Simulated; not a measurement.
# NiO, rocksalt type: one geometry, two states

An SCF can end in more than one state. Here NiO, rocksalt type, a known structure type filled with other elements, at an estimated volume, is run from each state found earlier: which lies lowest, and what else changes?

Method: DFT, PBE, with U_eff = 6.75 eV on Ni d, plane waves, PAW.

## Step 1: Geometry

Symmetry: Fm-3m, No. 225, cubic system. The conventional cell has a = 4.186 Å, b = 4.186 Å, c = 4.186 Å, α = 90.00°, β = 90.00°, γ = 90.00°. Ni (site symmetry m-3m) has 6 O at 2.09 Å as nearest neighbours. O (site symmetry m-3m) is surrounded by 6 Ni at 2.09 Å.

Structure file:

```
CELL_PARAMETERS angstrom
4.18597 2.09299 2.09299
2.09299 4.18597 2.09299
2.09299 2.09299 4.18597
ATOMIC_POSITIONS crystal
Ni 0.00000 0.00000 0.00000
Ni 0.50000 0.50000 0.50000
O 0.25000 0.25000 0.25000
O 0.75000 0.75000 0.75000
```

The states: A, Ni1 up, Ni2 up (collinear spin); B, Ni1 up, Ni2 down (collinear spin). Each run reads its own saved solution as saved_state.

## Step 2: State A: the run

The input, input.yaml:

```yaml
crystal:
  lattice:
    - [4.18597161, 2.0929858, 2.0929858]
    - [2.0929858, 4.18597161, 2.0929858]
    - [2.0929858, 2.0929858, 4.18597161]
  atoms:
    - { symbol: Ni, position: [0.0, 0.0, 0.0], spin: 2.0 }
    - { symbol: Ni, position: [0.5, 0.5, 0.5], spin: 2.0 }
    - { symbol: O, position: [0.25, 0.25, 0.25] }
    - { symbol: O, position: [0.75, 0.75, 0.75] }
kpoints:
  mp_grid: { grid: [7, 7, 7], shift: [0, 0, 0] }
magnetization:
  spin_polarized: true
scf:
  occupations: { method: gaussian, width: 0.0604 }
  lower_state_search: "off"
  max_iter: 200
hamiltonian:
  pseudopotentials: { kind: paw }
  xc: pbe
  hubbard:
    projectors: all-electron-ortho-atomic
    sites: [{ species: Ni, l: d, u_eff: 6.75 }]
basis:
  ecutwfc: 420
  fft_grid_basis: typed
output:
  forces: true
  stress: true
  eigenvalues: true
  bader: true
  populations: true
  elf: true
  write_potential: true
  volumetric_format: npy
  dos:
    e_range: [-12, 8]
    de: 0.05
    projected: { site_lists: { Ni: [Ni], O: [O] } }
checkpoint:
  read: saved_state
```

Output, cut to the lines that bear on the results:

```text
Warning: checkpoint.read: basis.xc_grid differs: saved 1, current 2 (points along each axis for each point of the dense box; where the key is left out runs that use forces, runs that use the stress, dielectric runs by a finite field, finite-displacement phonons, runs of [...]
Warning: RAYON_NUM_THREADS=1 ignored (pool sized by the plan → 1); use --threads N
Ni: projections on atomic orbitals take those of the free atom [Ne] 3s2 3p6 3d8 4s2, of charge +0.00 (hamiltonian.pseudopotentials.projection_atoms); the dataset's partial waves leave at most 1.6e-6 of an orbital's norm unspanned inside its sphere
O: projections on atomic orbitals take those of the free atom [He] 2s2 2p4, of charge +0.00 (hamiltonian.pseudopotentials.projection_atoms); the dataset's partial waves leave at most 1.9e-8 of an orbital's norm unspanned inside its sphere
[...]
Pseudopotentials: kind: paw
Pseudopotential: Ni, paw, valence charge 18, recommended cutoff 420 eV (normal), Ni.paw
Pseudopotential: O, paw, valence charge 6, recommended cutoff 420 eV (normal), O.paw
Functional definition: PBE
[...]
Crystal: 4 atoms, lattice volume = 36.674 Å³
Basis set: ecut = 420 eV, 707 PW (Γ), exchange–correlation on 72×72×72 points (8 copies of the dense FFT grid, shifted against one another)
Bands: 32, of which v1, the nominal top of the filled ones, is band 24 counted from 1 (23 counted from 0)
Symmetry: 24 space group operations
Space group: Fm-3m (ITA 225), of the structure as read, at distance tolerance 3.3e-5 Å
[...]
SCF converged after 9 iterations
Magnetization: 4.0000 μB (26.0000 up, 22.0000 down)
Absolute magnetization: 4.0122 μB (∫|ρ↑−ρ↓|, with the PAW one-centre terms)
Spin contamination: 0.0029 ħ² per cell (⟨S²⟩ above its minimum at these occupations)
Per-site moments (μB) at R_I (Å): [(1.7331341947511367, 0.8633566455937499), (1.7331341947511367, 0.8633566455937499), (0.19126134133684985, 0.8633566455937499), (0.19126134133684985, 0.8633566455937499)]
Free energy (F): -12809.246673 eV
[...]
E sigma→0 (E₀):  -12809.246673 eV
Fermi energy:    14.715684 eV
[...]
--- Forces (eV/Å), atoms counted from 1 ---
  atom   1  Ni    -0.00000000     0.00000000     0.00000000
  atom   2  Ni    -0.00000000     0.00000000    -0.00000000
  atom   3  O      0.00000000     0.00000000    -0.00000000
  atom   4  O     -0.00000000     0.00000000    -0.00000000
[...]
--- Stress (GPa, compression-positive) ---
       12.467500      -0.001424      -0.001424
       -0.001424      12.467500      -0.001424
       -0.001424      -0.001424      12.467500
  P = ⅓ Tr σ = 12.4675 GPa (124.675 kbar)
--- Band table (eV; the first three rows and the last of 88) ---
[...]
Occupation matrices written to <dir>
--- Löwdin populations: 4 sites ---
  site symbol       q [e]    m [muB]
     0     Ni     16.7724     1.7417
     1     Ni     16.7724     1.7417
     2      O      7.1042     0.2528
     3      O      7.1042     0.2528
  spilling = 0.005143 (of n_electrons = 48.000000)
--- Bader charges: 4 sites ---
  site symbol  charge [e]  shift [e]    m [muB]
     0     Ni      1.2782     0.0040     1.7837
     1     Ni      1.2782     0.0040     1.7837
     2      O     -1.2782     0.0040     0.2163
     3      O     -1.2782     0.0040     0.2163
  estimated error of the sums over rays = 3.4e-4 e
```

Wall time 29 s (1 thread of an Arm CPU, shared host); peak memory 0.42 GiB.

## Step 3: What state A looks like

Counts of states in windows (eV from the Fermi level; tetrahedra), total and projected:

| from | to | total | up | down | Ni d | O p |
| --- | --- | --- | --- | --- | --- | --- |
| -10.0 | -9.0 | 0.21 | 0.21 | 0.00 | 0.12 | 0.07 |
| -9.0 | -8.0 | 4.42 | 4.02 | 0.41 | 3.25 | 1.00 |
| -8.0 | -7.0 | 3.18 | 1.79 | 1.39 | 2.23 | 0.81 |
| -7.0 | -6.0 | 6.16 | 3.98 | 2.17 | 5.42 | 0.60 |
| -6.0 | -5.0 | 2.31 | 0.19 | 2.11 | 2.02 | 0.26 |
| -5.0 | -4.0 | 4.25 | 2.04 | 2.21 | 1.72 | 2.13 |
| -4.0 | -3.0 | 4.31 | 1.30 | 3.01 | 1.13 | 3.02 |
| -3.0 | -2.0 | 2.10 | 1.41 | 0.69 | 0.31 | 1.74 |
| -2.0 | -1.0 | 1.05 | 1.05 | 0.00 | 0.16 | 0.87 |
| -1.0 | 0.0 | 0.00 | 0.00 | 0.00 | 0.00 | 0.00 |
| 0.0 | 1.0 | 0.00 | 0.00 | 0.00 | 0.00 | 0.00 |
| 1.0 | 2.0 | 0.58 | 0.01 | 0.57 | 0.52 | 0.02 |
| 2.0 | 3.0 | 2.48 | 0.04 | 2.44 | 2.07 | 0.20 |
| 3.0 | 4.0 | 1.14 | 0.08 | 1.06 | 0.79 | 0.23 |
| 4.0 | 5.0 | 0.28 | 0.16 | 0.12 | 0.02 | 0.07 |

On the mesh the valence top lies at -1.14 eV and the conduction bottom at 1.14 eV on this scale.

Gathered by element (positive charge: electrons given up):

| element | atoms | Bader charge (e) | Bader volume (Å³) | Löwdin charge (e) | Bader moment, size (μB) |
| --- | --- | --- | --- | --- | --- |
| Ni | 2 | +1.28 | 8.4 | +1.23 | 1.78 |
| O | 2 | -1.28 | 9.9 | -1.10 | 0.22 |

Löwdin charges rest on a small set of atomic orbitals that misses 0.5 % of the electrons, so they need not add up to the cell's charge and can differ from Bader's even in sign.

Eigenvalues of the corrected shells' occupation matrices:

| atom | shell | spin | eigenvalues |
| --- | --- | --- | --- |
| Ni1 | d | up | 1.00 1.00 1.00 1.00 1.00 |
| Ni1 | d | down | 0.12 0.12 1.00 1.00 1.00 |
| Ni2 | d | up | 1.00 1.00 1.00 1.00 1.00 |
| Ni2 | d | down | 0.12 0.12 1.00 1.00 1.00 |

The main site moments: Ni1 up, Ni2 up.

## Step 4: State B: the run

input.yaml: that of step 2 with these lines changed.

```diff
@@ -7,3 +7,3 @@
     - { symbol: Ni, position: [0.0, 0.0, 0.0], spin: 2.0 }
-    - { symbol: Ni, position: [0.5, 0.5, 0.5], spin: 2.0 }
+    - { symbol: Ni, position: [0.5, 0.5, 0.5], spin: -2.0 }
     - { symbol: O, position: [0.25, 0.25, 0.25] }
@@ -12,2 +12,13 @@
   mp_grid: { grid: [7, 7, 7], shift: [0, 0, 0] }
+  band_path:
+    path:
+      - [0.0, 0.0, 0.0]
+      - [0.5, 1.0, 0.5]
+      - [0.875, 1.25, 0.875]
+      - [1.125, 1.125, 0.75]
+      - [0.0, 0.0, 0.0]
+      - [1.0, 1.0, 1.0]
+      - [1.0, 1.25, 0.75]
+      - [0.5, 1.0, 0.5]
+    npoints: 8
 magnetization:
```

Output, cut to the lines that bear on the results:

```text
Warning: checkpoint.read: basis.xc_grid differs: saved 1, current 2 (points along each axis for each point of the dense box; where the key is left out runs that use forces, runs that use the stress, dielectric runs by a finite field, finite-displacement phonons, runs of [...]
Warning: RAYON_NUM_THREADS=1 ignored (pool sized by the plan → 1); use --threads N
Ni: projections on atomic orbitals take those of the free atom [Ne] 3s2 3p6 3d8 4s2, of charge +0.00 (hamiltonian.pseudopotentials.projection_atoms); the dataset's partial waves leave at most 1.6e-6 of an orbital's norm unspanned inside its sphere
O: projections on atomic orbitals take those of the free atom [He] 2s2 2p4, of charge +0.00 (hamiltonian.pseudopotentials.projection_atoms); the dataset's partial waves leave at most 1.9e-8 of an orbital's norm unspanned inside its sphere
[...]
Pseudopotentials: kind: paw
Pseudopotential: Ni, paw, valence charge 18, recommended cutoff 420 eV (normal), Ni.paw
[...]
E sigma→0 (E₀):  -12809.425215 eV
Fermi energy:    14.448079 eV
[...]
--- Forces (eV/Å), atoms counted from 1 ---
  atom   1  Ni     0.00000000     0.00000000    -0.00000000
  atom   2  Ni    -0.00000000    -0.00000000    -0.00000000
  atom   3  O      0.00000023     0.00000023     0.00000023
  atom   4  O     -0.00000023    -0.00000023    -0.00000023
[...]
--- Stress (GPa, compression-positive) ---
        9.957351      -0.090715      -0.090715
       -0.090715       9.957351      -0.090715
       -0.090715      -0.090715       9.957351
  P = ⅓ Tr σ = 9.9574 GPa (99.574 kbar)
--- Band table (eV; the first three rows and the last of 88) ---
[...]
Occupation matrices written to <dir>
--- Löwdin populations: 4 sites ---
  site symbol       q [e]    m [muB]
     0     Ni     16.7980     1.6837
     1     Ni     16.7980    -1.6837
     2      O      7.0820     0.0000
     3      O      7.0820     0.0000
  spilling = 0.005000 (of n_electrons = 48.000000)
--- Bader charges: 4 sites ---
  site symbol  charge [e]  shift [e]    m [muB]
     0     Ni      1.2597     0.0039     1.7108
     1     Ni      1.2597     0.0039    -1.7108
     2      O     -1.2597     0.0039     0.0000
     3      O     -1.2597     0.0039     0.0000
  estimated error of the sums over rays = 3.4e-4 e
```

Wall time 31 s (1 thread of an Arm CPU, shared host); peak memory 0.43 GiB.

## Step 5: State B: levels and charges

Counts of states in windows (eV from the Fermi level; tetrahedra), total and projected:

| from | to | total | up | down | Ni d | O p |
| --- | --- | --- | --- | --- | --- | --- |
| -9.0 | -8.0 | 2.30 | 1.15 | 1.15 | 1.45 | 0.67 |
| -8.0 | -7.0 | 5.39 | 2.69 | 2.69 | 4.09 | 1.11 |
| -7.0 | -6.0 | 4.28 | 2.14 | 2.14 | 3.40 | 0.77 |
| -6.0 | -5.0 | 4.04 | 2.01 | 2.01 | 3.61 | 0.36 |
| -5.0 | -4.0 | 2.89 | 1.45 | 1.45 | 1.47 | 1.22 |
| -4.0 | -3.0 | 4.49 | 2.25 | 2.25 | 1.45 | 2.77 |
| -3.0 | -2.0 | 4.18 | 2.09 | 2.09 | 0.88 | 3.18 |
| -2.0 | -1.0 | 0.43 | 0.22 | 0.22 | 0.07 | 0.36 |
| -1.0 | 0.0 | 0.00 | 0.00 | 0.00 | 0.00 | 0.00 |
| 0.0 | 1.0 | 0.00 | 0.00 | 0.00 | 0.00 | 0.00 |
| 1.0 | 2.0 | 0.00 | 0.00 | 0.00 | 0.00 | 0.00 |
| 2.0 | 3.0 | 3.57 | 1.79 | 1.79 | 2.92 | 0.41 |
| 3.0 | 4.0 | 0.58 | 0.29 | 0.29 | 0.39 | 0.10 |
| 4.0 | 5.0 | 0.23 | 0.11 | 0.11 | 0.02 | 0.05 |

On the mesh the valence top lies at -1.57 eV and the conduction bottom at 1.57 eV on this scale.

By element, from the tables in the log (a charge is positive for electrons lost):

| element | atoms | Bader charge (e) | Bader volume (Å³) | Löwdin charge (e) | Bader moment, size (μB) |
| --- | --- | --- | --- | --- | --- |
| Ni | 2 | +1.26 | 8.5 | +1.20 | 1.71 |
| O | 2 | -1.26 | 9.9 | -1.08 | 0.00 |

The Löwdin projection spills 0.5 % of the electrons and depends on the orbitals chosen; where it disagrees with Bader's partition, neither is an observable.

Eigenvalues of the corrected shells' occupation matrices:

| atom | shell | spin | eigenvalues |
| --- | --- | --- | --- |
| Ni1 | d | up | 0.99 0.99 1.00 1.00 1.00 |
| Ni1 | d | down | 0.14 0.14 1.00 1.00 1.00 |
| Ni2 | d | up | 0.14 0.14 1.00 1.00 1.00 |
| Ni2 | d | down | 0.99 0.99 1.00 1.00 1.00 |

The main site moments: Ni1 up, Ni2 down.

## Step 6: Results

| state | free energy (meV/atom) | largest site moment (μB) | size of the net moment (μB/cell) | gap (eV) | pressure (GPa) | largest force (eV/Å) | SCF cycles |
| --- | --- | --- | --- | --- | --- | --- | --- |
| A | 44.6 | 1.78 | 4.00 | 2.28 | 12.5 | 0.00 | 9 |
| B | 0.0 | 1.71 | 0.00 | 3.11 | 10.0 | 0.00 | 8 |

What this shows: State B wins by 44.6 meV per atom over A. At the same volume their pressures differ by 2.5 GPa. Every run converged, so convergence alone does not show that a state is the lowest.

Limits of this run: gaps of Fe, Co and Ni magnets come out low on these datasets.
